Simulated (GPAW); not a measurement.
# NbTe2 (P-3m1) in GPAW: single point with PBEsol+U

Aim: the single point of NbTe2 with PBEsol+U.

Everything below comes from runs of GPAW 26.7.0. Logs are shortened: lines on timing, memory, paths and dates and some standing lists are left out, and cuts for length are marked. The log counts tension as positive stress, the text compression.

### 1 The structure

It takes space group P-3m1 (No. 164, trigonal). Conventional cell: a = 4.063 Å, b = 4.063 Å, c = 6.554 Å, α = 90.00°, β = 90.00°, γ = 120.00°. Nb (site symmetry -3m) has 6 Te at 2.87 Å as nearest neighbours. Te (site symmetry 3m) has 3 Nb at 2.87 Å as nearest neighbours.

Measurements of this composition are mostly on another form, of space group No. 12.

### 2 Single point, PBEsol+U, collinear spin, ferromagnetic start

The input, run.py:

```python
from ase.dft.bandgap import bandgap
from ase.io import read, write
from ase.units import GPa
from gpaw import GPAW, PW, setup_paths

setup_paths.insert(0, '.')

atoms = read('NbTe2.xyz')
atoms.set_initial_magnetic_moments([0.5, 0.0, 0.0])

calc = GPAW(mode=PW(600),
            xc='PBEsol',
            kpts={'size': (5, 5, 3), 'gamma': True},
            occupations={'name': 'methfessel-paxton', 'order': 0, 'width': 0.05},
            setups={'Nb': ':d,8.0'},
            nbands=25,
            convergence={'density': 1e-05, 'energy': 1e-05},
            maxiter=150,
            txt='gpaw.txt')
atoms.calc = calc
energy = atoms.get_potential_energy()
forces = atoms.get_forces()
stress = atoms.get_stress()
calc.write('gs.gpw')
write('result.traj', atoms)
print(f'Energy: {energy:.6f} eV')
print('Forces (eV/A):')
print(forces.round(4))
print('Stress (GPa):', (stress / GPa).round(3))
print('Moments:', calc.get_magnetic_moments().round(3))
print('Fermi level:', round(calc.get_fermi_level(), 4), 'eV')
print(f'Gap: {bandgap(calc)[0]:.4f} eV, direct: {bandgap(calc, direct=True)[0]:.4f} eV')
```

The input, NbTe2.xyz:

```xyz
3
Lattice="4.0628993064 0.0000000000 0.0000000000 -2.0314496532 3.5185740123 0.0000000000 0.0000000000 0.0000000000 6.5542998300" Properties=species:S:1:pos:R:3 pbc="T T T"
Nb     0.0000000000      0.0000000000      0.0000000000
Te    -0.0000000002      2.3457160083      1.6516835572
Te     2.0314496534      1.1728580040      4.9026162728
```

Potentials or basis: PAW data sets generated in the run's folder for this functional, pw.

Command:

```console
$ gpaw-setup -f PBEsol Nb Te
$ OMP_NUM_THREADS=1 python run.py
```

gpaw.txt:

```text
__  _  _
 | _ |_)|_||  |
 |__||  | ||/\| - 26.7.0

Input parameters:
  mode=PW(ecut=600.0),
  convergence={'density': 1e-05, 'energy': 1e-05},
  kpts=MonkhorstPack(size=(5, 5, 3), gamma=True),
  maxiter=150,
  nbands=25,
  occupations=Occupations(name='methfessel-paxton', order=0, width=0.05),
  setups={'Nb': ':d,8.0'},
  xc=XC(name='PBEsol')

Diagonalizing LCAO Hamiltonian
Converting LCAO to pw mode

             Te

         Te

       Nb

Atoms  # Å, Bohr magnetons
|   | symbol |         x |        y |        z |    initial magnetic moments |
|---|--------|-----------|----------|----------|-----------------------------|
| 0 |     Nb |  0.000000 | 0.000000 | 0.000000 | ( 0.0000,  0.0000,  0.5000) |
| 1 |     Te | -0.000000 | 2.345716 | 1.651684 | ( 0.0000,  0.0000,  0.0000) |
| 2 |     Te |  2.031450 | 1.172858 | 4.902616 | ( 0.0000,  0.0000,  0.0000) |

Unit cell  # Å
| periodic |         x |        y |        z |  lengths |     angles |
|----------|-----------|----------|----------|----------|------------|
|      yes |  4.062899 | 0.000000 | 0.000000 | 4.062899 |  90.000000 |
|      yes | -2.031450 | 3.518574 | 0.000000 | 4.062899 |  90.000000 |
|      yes |  0.000000 | 0.000000 | 6.554300 | 6.554300 | 120.000000 |

Number of symmetries: 12
Symmetry operations  # r_c * U_cc + t_c -> r_c
|    | kind |            matrix            |
|----|------|------------------------------|
|  0 |  σ   |  1, 1, 0,  0,-1, 0,  0, 0, 1 |
|  1 |  S6  |  1, 1, 0, -1, 0, 0,  0, 0,-1 |
|  2 |  E   |  1, 0, 0,  0, 1, 0,  0, 0, 1 |
|  3 |  C2  |  1, 0, 0, -1,-1, 0,  0, 0,-1 |
|  4 |  C2  |  0, 1, 0,  1, 0, 0,  0, 0,-1 |
|  5 |  C3  |  0, 1, 0, -1,-1, 0,  0, 0, 1 |
|  6 |  S6  |  0,-1, 0,  1, 1, 0,  0, 0,-1 |
|  7 |  σ   |  0,-1, 0, -1, 0, 0,  0, 0, 1 |
|  8 |  σ   | -1, 0, 0,  1, 1, 0,  0, 0, 1 |
|  9 |  i   | -1, 0, 0,  0,-1, 0,  0, 0,-1 |
| 10 |  C3  | -1,-1, 0,  1, 0, 0,  0, 0, 1 |
| 11 |  C2  | -1,-1, 0,  0, 1, 0,  0, 0,-1 |

BZ-sampling:
  Number of BZ points: 75
  Number of IBZ points: 12

  Monkhorst-Pack size: [5, 5, 3]
  Monkhorst-Pack shift: [0, 0, 0]

K-points  # in reciprocal-cell coordinates
|     |                                coordinates |     weight |
|-----|--------------------------------------------|------------|
|   0 | (  0.00000000,   0.00000000,   0.00000000) | 0.01333333 |
|   1 | (  0.00000000,   0.00000000,   0.33333333) | 0.02666667 |
|   2 | (  0.20000000,   0.00000000,  -0.33333333) | 0.08000000 |
|   3 | (  0.20000000,   0.00000000,   0.00000000) | 0.08000000 |
|   4 | (  0.20000000,   0.00000000,   0.33333333) | 0.08000000 |
|   5 | (  0.40000000,  -0.20000000,   0.00000000) | 0.08000000 |
|   6 | (  0.40000000,  -0.20000000,   0.33333333) | 0.16000000 |
|   7 | (  0.40000000,   0.00000000,  -0.33333333) | 0.08000000 |
|   8 | (  0.40000000,   0.00000000,   0.00000000) | 0.08000000 |
|   9 | (  0.40000000,   0.00000000,   0.33333333) | 0.08000000 |
| ... |                                            |            |
|  11 | (  0.40000000,   0.40000000,   0.33333333) | 0.16000000 |

Plane wave coefficients: 3143
Cutoff: 600.0 eV

Spin-components: 2 (collinear spins)
Bands:           25
Projectors:      16
Spin-degeneracy: 1
Datatype:        complex128

Parallelization:
  kpt:    1
  domain: 1
  band:   1

Density:
  Valence electrons: 25.0
  Components: 2
  Grid points: [24 24 40]
  Charge: 0.0  # |e|

Potential:
  Grid points: [24 24 40]

species:
  Nb:
    name:    Niobium
    Z:       41.0
    valence: 13
    core:    28
    charge:  0.0  # [|e|]
    Hubbard: {U: 8.0,  # eV
              l: 2,
              scale: True}
    compensation charges:
      type: gauss
      rc: 0.40  # [Å]
      lmax: 2
    cutoffs:
      filter: 2.35  # [Å]
      core: 1.51  # [Å]
    projectors
    | kind |    occ | energy [eV] | rcut [Å] |
    |------|--------|-------------|----------|
    |   4s |  2.000 |     -58.318 |    1.323 |
    |   5s |  1.000 |      -4.011 |    1.323 |
    |   4p |  6.000 |     -34.497 |    1.323 |
    |   5p |  0.000 |      -1.086 |    1.323 |
    |   4d |  4.000 |      -3.056 |    1.244 |
    |    d |        |      24.155 |    1.244 |

    Using partial waves for Nb as LCAO basis

  Te:
    name:    Tellurium
    Z:       52.0
    valence: 6
    core:    46
    charge:  0.0  # [|e|]
    compensation charges:
      type: gauss
      rc: 0.36  # [Å]
      lmax: 2
    cutoffs:
      filter: 2.09  # [Å]
      core: 3.17  # [Å]
    projectors
    | kind |    occ | energy [eV] | rcut [Å] |
    |------|--------|-------------|----------|
    |   5s |  2.000 |     -15.132 |    1.180 |
    |   5p |  4.000 |      -5.970 |    1.196 |
    |    s |        |      12.080 |    1.180 |
    |    p |        |      21.241 |    1.196 |
    |    d |        |       0.000 |    1.238 |

    Using partial waves for Te as LCAO basis

Reference energy: -473272.429155  # eV

eigensolver:
  PPCG
  Converge bands: occupied
  niter=2

density mixing:
  MSR1-Mixer
  Pratt-step length: 0.05
  Maximum mixing coefficient: 0.75
  Old densities: 10
  SVD Regularization: 0.005
  Good broyden scale: 1.0
  Trust region scale: 1.0
  Backstep threshold: 4.0
  History deletion threshold: 6.0
  Fourier metric: weight=20.0, sigma=0.015

occupation numbers:
  Methfessel-Paxton:
    width: 0.0500  # eV
    order: 0

poisson solver:
  ecut: 4800.0  # eV

xc functional:
  name: PBEsol with 2 nearest neighbor stencil

convergence criteria:
- Maximum integral of absolute [dens]ity change: 1e-05 electrons / valence electron
- Maximum [total energy] change in last 3 cyles: 1e-05 eV / valence electron
- Maximum integral of absolute [eigenst]ate change: 4e-08 eV^2 / valence electron
maximum number of iterations: 150

SCF iterations
|iter     | |      energy | eigst |  dens |  magmom |
|---------|-|-------------|-------|-------|---------|
|iter:   1| |  -11.345843 | -0.16 |       |  +0.4913|
|iter:   2| |  -11.000757 | -2.08 | -0.93 |  +0.4927|
|iter:   3| |  -10.535729 | -1.39 | -0.98 |  +0.5058|
|iter:   4| |  -10.981282 | -2.56 | -1.22 |  +0.7225|
|iter:   5| |  -11.769963 | -2.24 | -1.33 |  +0.9971|
|iter:   6| |  -12.453743 | -2.15 | -1.22 |  +1.0857|
|iter:   7| |  198.343130 | +1.76 | -1.31 |  +2.6405|
|iter:   8| |  -13.727251 | +1.11 | -0.27 |  +1.2193|
|iter:   9| |  -14.150729 | -0.89 | -1.56 |  +1.3545|
|iter:  10| |  -14.255153 | -2.26 | -1.76 |  +1.4085|
[... 54 further cycles ...]
|iter:  65| |  -14.945799 | -3.14 | -1.90 |  +2.9688|
|iter:  66| |  -14.955945 | -2.62 | -2.32 |  +2.9654|
|iter:  67| |  -14.957315 | -3.79 | -2.61 |  +2.9144|
|iter:  68| |  -14.957862 | -3.46 | -2.97 |  +2.9545|
|iter:  69| |  -14.958055 | -4.36 | -3.10 |  +2.9409|
|iter:  70| |  -14.958105c| -4.21 | -3.31 |  +2.9569|
|iter:  71| |  -14.958132c| -5.30 | -3.60 |  +2.9580|
|iter:  72| |  -14.958131c| -6.38 | -4.16 |  +2.9592|
|iter:  73| |  -14.958131c| -7.45c| -4.83 |  +2.9591|
|iter:  74| |  -14.958131c| -8.48c| -5.42c|  +2.9591|

Converged in 74 steps
Energy contributions relative to reference atoms: (reference = -473272.429155)

Energy contributions:
  Kinetic:          57.213985
  Coulomb:         -49.738809
  Zero:             -0.343054
  External:          0.000000
  Xc:              -22.089257
  Entropy:          -0.001993
  Spinorbit:         0.000000
  ----------------------------
  Free energy:     -14.959127
  Extrapolated:    -14.958131

dipole moment: (-7.285744, -12.619278, -23.506834)  # |e|*Ang

Total magnetic moment: (0.000000, 0.000000, 2.959139)

Local magnetic moments
|        x |        y |         z |
|----------|----------|-----------|
| 0.000000 | 0.000000 |  2.531790 |  # Nb   0
| 0.000000 | 0.000000 | -0.007915 |  # Te   1
| 0.000000 | 0.000000 | -0.007915 |  # Te   2

Fermi level: 4.652
Eigenvalues  # (at kpt = [0.000, 0.000, 0.000])
| band index |      eig [eV] | occ [0-1] |      eig [eV] | occ [0-1] |
|------------|---------------|-----------|---------------|-----------|
|          0 |       -47.611 |     1.000 |       -45.877 |     1.000 |
|        ... |               |           |               |           |
|          3 |       -24.078 |     1.000 |       -22.141 |     1.000 |
|          4 |        -6.414 |     1.000 |        -6.341 |     1.000 |
|          5 |        -5.031 |     1.000 |        -5.012 |     1.000 |
|          6 |        -1.651 |     1.000 |         1.180 |     1.000 |
|          7 |        -1.155 |     1.000 |         4.372 |     1.000 |
|          8 |        -1.152 |     1.000 |         4.372 |     1.000 |
|          9 |         1.943 |     1.000 |         5.790 |     0.000 |
|         10 |         4.398 |     1.000 |         5.790 |     0.000 |
|         11 |         4.399 |     1.000 |         5.874 |     0.000 |
|         12 |         5.764 |     0.000 |         9.952 |     0.000 |
|         13 |         5.764 |     0.000 |        10.271 |     0.000 |
|         14 |         5.848 |     0.000 |        10.476 |     0.000 |
|         15 |         9.759 |     0.000 |        10.477 |     0.000 |
|         16 |        10.200 |     0.000 |        10.530 |     0.000 |
|         17 |        10.980 |     0.000 |        11.916 |     0.000 |
|        ... |               |           |               |           |
|         24 |        15.487 |     0.000 |        16.940 |     0.000 |

No gap
No difference between direct/indirect transitions

Forces  # eV/Ang
|        x |       y |        z |
|----------|---------|----------|
| -0.00000 | 0.00000 |  0.00000 |  # Nb   0
| -0.00000 | 0.00000 |  1.75164 |  # Te   1
|  0.00000 | 0.00000 | -1.75164 |  # Te   2

Stress tensor  # eV/Ang^3
|         x |         y |         z |
|-----------|-----------|-----------|
| -0.054828 |  0.000000 |  0.000000 |
|  0.000000 | -0.054828 |  0.000000 |
|  0.000000 |  0.000000 | -0.029519 |

# Writing to gs.gpw (mode='')
```

Wall time 7.2 min (1 thread of Arm Neoverse N1, shared host); peak memory 0.22 GiB.

What came out:

```
Free energy            : -14.9591 eV
Pressure               : 7.4 GPa
Largest force          : 1.752 eV/Å
Band gap on the k mesh : none (metal or under the smearing width)
Net moment             : 2.96 μB per cell
Site moments           : Nb +2.53; Te -0.01 μB
```

Forces on the atoms (eV/Å):
```
Nb   0.000  0.000  0.000
Te   0.000  0.000  1.752
Te   0.000  0.000 -1.752
```

Stress tensor (GPa, compression positive):
```
8.78 0.00 0.00
0.00 8.78 0.00
0.00 0.00 4.73
```

Caveat: this functional lacks dispersion, which binds the layers, so the pressure and a relaxed spacing across them are unreliable; the U is typed as a test and isn't derived for this compound; forces of over 1 eV/Å show positions far from the minimum, so gaps and moduli don't describe the material at rest. The state reached can hang on the start; a lower one may exist.
